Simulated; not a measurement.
The calculation used DFT PBE, scalar-relativistic, plane waves, PAW. All cells share a 420 eV cutoff and Γ-centred k meshes spaced at most about 0.3 Å⁻¹ (about 0.25 or finer for metals, 2π included). No spin polarisation.

Each guess is relaxed in cell and atoms at zero pressure, on a coarse mesh first where it starts far from rest and then on a converged one. The steps can't lower the symmetry of the start, but it can rise. Energies are static (0 K, no zero-point motion).

Two unrelaxed guesses for Ga2PdS3:

A.

Space group P-4m2 (No. 115). a = 3.834 Å, b = 3.834 Å, c = 8.447 Å, α = 90.00°, β = 90.00°, γ = 90.00°
```
atom  site  symmetry       x       y       z
  Ga    2g      2mm. 0.0000  0.5000  0.7315
  Pd    1a      -4m2  0.0000  0.0000  0.0000
   S    2g      2mm. 0.0000  0.5000  0.3835
   S    1b      -4m2  0.5000  0.5000  0.0000
```

B.

Space group P6/mmm (No. 191). a = 6.305 Å, b = 6.305 Å, c = 3.479 Å, α = 90.00°, β = 90.00°, γ = 120.00°
| atom | site | symmetry | x | y | z |
| --- | --- | --- | --- | --- | --- |
| Ga | 2c | -6m2 | 0.3333 | 0.6667 | 0.0000 |
| Pd | 1a | 6/mmm | 0.0000 | 0.0000 | 0.0000 |
| S | 3g | mmm | 0.5000 | 0.0000 | 0.5000 |

Question: Which guess leads to the lower structure, and by how much?

Answer: A ends lower, by 0.45 eV/atom. A: P-4m2 at 20.7 Å³/atom → P-4m2 at 18.6 Å³/atom; B: P6/mmm at 20.0 Å³/atom → P6/mmm at 20.1 Å³/atom. Counting S atoms around Ga and Pd (those within 1.25 times the shortest such distance or 1.15 times the sum of covalent radii, 1.27 where that leaves under three; a plus sign parts nearer from farther groups; the shortest distance is added where it exceeds 1.18 times the sum of covalent radii), the end of A has Ga 4+2, Pd 4 and the end of B has Ga 6, Pd 12 from 3.6 Å. End of A. Conventional cell: a = 3.419 Å, c = 9.541 Å. Ga is surrounded by 4 S at 2.52 Å, 2 Pd at 3.09 Å and 2 S at 3.09 Å; Pd has 4 S at 2.42 Å; S on a site of symmetry 2mm has 4 Ga at 2.52 Å; 1 more site not described. End of B. Conventional cell: a = 6.496 Å, c = 3.297 Å. Around Ga lie 6 S at 2.50 Å, 2 Ga at 3.30 Å, 3 Pd at 3.75 Å and 3 Ga at 3.75 Å; around Pd lie 2 Pd at 3.30 Å, 12 S at 3.64 Å and 6 Ga at 3.75 Å; S has 4 Ga at 2.50 Å, 6 S at 3.25–3.30 Å and 4 Pd at 3.64 Å.

Ends held by symmetry can be saddle points. No dispersion correction is applied, so the spacing and binding between layers, chains or molecules are poorly described (P-4m2), and this can change margins and order among such cells.
